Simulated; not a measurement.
All numbers below come from DFT PBE, scalar-relativistic, plane waves, PAW. All cells share a 420 eV cutoff and Γ-centred k meshes spaced at most about 0.3 Å⁻¹ (about 0.25 or finer for metals, 2π included). Spin is collinear in cells that carry moments; the others ran without spin or lost their moments.

Each guess is relaxed in cell and atoms at zero pressure, on a coarse mesh first where it starts far from rest and then on a converged one. The steps can't lower the symmetry of the start, but it can rise. Energies are static (0 K, no zero-point motion).

Two unrelaxed guesses for Mg3SiN:

A.

```yaml
crystal:
  lattice:
    - [4.50005, 0.00000, 0.00000]
    - [0.00000, 4.50005, 0.00000]
    - [0.00000, 0.00000, 4.50005]
  atoms:
    - { symbol: Mg, position: [0.50000, 0.00000, 0.00000] }
    - { symbol: Mg, position: [0.00000, 0.50000, 0.00000] }
    - { symbol: Mg, position: [0.00000, 0.00000, 0.50000] }
    - { symbol: Si, position: [0.00000, 0.00000, 0.00000] }
    - { symbol: N, position: [0.50000, 0.50000, 0.50000] }
```

B.

```yaml
crystal:
  lattice:
    - [4.28456, 0.00000, 0.00000]
    - [0.00000, 4.28456, 0.00000]
    - [0.00000, 0.00000, 4.68907]
  atoms:
    - { symbol: Mg, position: [0.00000, 0.50000, 0.00000] }
    - { symbol: Mg, position: [0.50000, 0.00000, 0.00000] }
    - { symbol: Mg, position: [0.00000, 0.00000, 0.00000] }
    - { symbol: Si, position: [0.50000, 0.50000, 0.50000] }
    - { symbol: N, position: [0.50000, 0.50000, 0.00000] }
```

Question: Which guess leads to the lower structure, and by how much?

Answer: B ends lower, by 0.49 eV/atom. A: Pm-3m at 18.2 Å³/atom → Pm-3m (antiperovskite type) at 23.3 Å³/atom; B: P4/mmm at 17.2 Å³/atom → P4/mmm at 22.0 Å³/atom. Counting Mg or Si atoms around N (for each partner element, those within 1.25 times its shortest distance or 1.15 times the sum of covalent radii, where it is the nearest in units of that sum or under 1.3; the shortest distance is added where it is long for a bond), the end of A has N 12 from 3.5 Å and the end of B has N 2. End of A. Conventional cell: a = 4.886 Å. Around Mg lie 2 Si at 2.44 Å, 4 N at 3.46 Å and 8 Mg at 3.46 Å; around Si lie 6 Mg at 2.44 Å; N has 12 Mg at 3.46 Å (long contacts). End of B. Conventional cell: a = 5.740 Å, c = 3.338 Å. Around Mg on a site of symmetry mmm lie 2 Mg at 2.87 Å, 2 N at 2.87 Å, 4 Si at 3.32 Å and 2 Mg at 3.34 Å; Si is surrounded by 2 N at 1.67 Å, 8 Mg at 3.32 Å and 2 Si at 3.34 Å; N has 2 Si at 1.67 Å and 4 Mg at 2.87 Å; 1 more site not described.

Ends held by symmetry can be saddle points. Neither end is the lowest form computed: that has the antiperovskite type, space group Pm-3m (No. 221) and lies 0.82 eV/atom below the better end. Even the lowest of the cells shown lies +0.48 eV/atom against the elements. The magnetic state reached may not be the lowest. Some types were kept out of the candidates beforehand, so the set may lack a known form.
